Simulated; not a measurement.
GaAs (honeycomb monolayer), relaxed with r2SCAN: 6 runs in a PAW code, each a calculation of independent-particle optics. The sheet's in-plane cell has a = 3.994 Å, b = 3.994 Å (γ = 120.0°), and its outermost atoms lie 0.52 Å apart along the normal. Around Ga lie 3 As at 2.36 Å; around As lie 3 Ga at 2.36 Å. These are computed values for a spin-unpolarised cell that may be hypothetical; none is a measurement.

```yaml
crystal:
  lattice:
    - [3.99393, 0.00000, 0.00000]
    - [-1.99697, 3.45885, 0.00000]
    - [0.00000, 0.00000, 24.60000]
  atoms:
    - { symbol: Ga, position: [0.33333, 0.66667, 0.32285] }
    - { symbol: As, position: [0.66667, 0.33333, 0.34382] }
```
The sheet repeats along a and b alone.

On meshes this coarse, single peaks can be features of the mesh. No local fields, no excitons; the zone sum runs over the cells of the mesh, and ε∞ includes the bands left out of the spectrum. Up to four peaks are listed, those above 15 % of the tallest and inside the complete range; the four can differ from row to row. Rows marked drawn have settings drawn at random (some not listed).

```tsv
functional	k mesh	broadening (eV)	scissors (eV)	range (eV)	settings	direct gap on the mesh before scissors (eV)	ε∞ xx	ε∞ yy	ε∞ zz	complete up to (eV)	tallest peaks of mean ε₂ (eV)
PBE	6×6×1	0.1	0.00	0–12	chosen	1.40	3.28	3.28	1.53	12.0	2.35 3.75 4.45 5.30
r2SCAN	6×6×1	0.1	0.00	0–12	chosen	1.88	2.85	2.85	1.49	12.0	2.60 4.10 4.90 5.65
PBE	6×6×1	0.1	0.91 (to HSE06)	0–12	chosen	1.40	2.74	2.74	1.47	12.0	3.25 4.65 5.35 6.20
PBEsol	6×6×1	0.4	2.50	0–30	drawn	1.36	2.30	2.30	1.39	30.0	5.00 6.20
r2SCAN	6×6×1	0.4	0.60	2–30	drawn	1.88	2.58	2.58	1.45	30.0	3.20 4.70
LDA	6×6×1	0.03	1.50	2–20	drawn	1.23	2.62	2.62	1.44	20.0	3.80 5.10 5.80 6.70
```

A sheet's ε refers to the whole height of the cell: ε − 1 falls as one over that height, zz lacks the depolarisation, and means are over the plane.

The fundamental gap is indirect (1.20 eV with PBE on 6×6×1); the table holds the direct one.

Spin-orbit coupling is left out.

Time and hardware: 6 timed runs behind this (inputs of 2 atoms) needed 10 to 41 s of wall time each (median 22 s), on 4 threads of Intel Xeon Platinum 8259CL (Skylake/Cascade Lake). Launch command: `dft run input.yaml --threads 4 --pin off --max-ram 5529MiB --backend cpu --events-out ev --progress --plain --runs-dir out`. The hosts were shared, and the program was a development build.
